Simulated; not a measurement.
## ZrO2 at a changed volume — Zr-91 nuclear quadrupole resonance

Cell: a diffraction structure from the COD, relaxed with PBE at fixed cell and then changed (volume scaled by 1.06, ions relaxed).

Space group P2_1/c (No. 14); a = 5.2429, b = 5.3108, c = 5.4140 Å, β = 99.17°.

```
site  Wyckoff  site symmetry       x       y       z
  Zr       4e              1  0.2742  0.0453  0.2112
  O5       4e              1  0.0637  0.3240  0.3536
  O9       4e              1  0.4551  0.7573  0.4708
```

One atom of each set is listed.

Level of theory: DFT, PBE, plane waves and PAW, scalar-relativistic, 420 eV cutoff, Γ-centred 6×6×6 k-points, Fermi–Dirac smearing 0.02 eV.

Zr-91: I = 5/2, Q = -176.0 mb (year-2017 value). Static lattice, zero field.

**Question.** The simulated lines lie at 3.68, 7.34 MHz. What are |C_Q|, η and |V_zz| at Zr?

**Answer.** For I = 5/2 and η = 0 the lines are 3|C_Q|/20 and twice that; η pulls their ratio below 2. Here |C_Q| = 24.5 MHz, η = 0.05 and |V_zz| = 5.76 × 10²¹ V/m². The calculation gives V_zz positive; the lines don't show the sign. The site has 7 O at 2.07–2.36 Å.

Without spin–orbit coupling (the program notes it for Zr) the gradients can shift by some per cent, and by up to a factor of two, as the program warns. At this changed cell the PBE pressure is -6 GPa.

The relaxation (6 steps) took 52 s of wall time (3.4 min of CPU time) and 0.96 GiB at its peak, on 4 threads of Arm Neoverse V2 (aarch64; 8 cores open to the job, memory cap 8.0 GiB, no GPU), a shared host with a load of 0.6 a core.
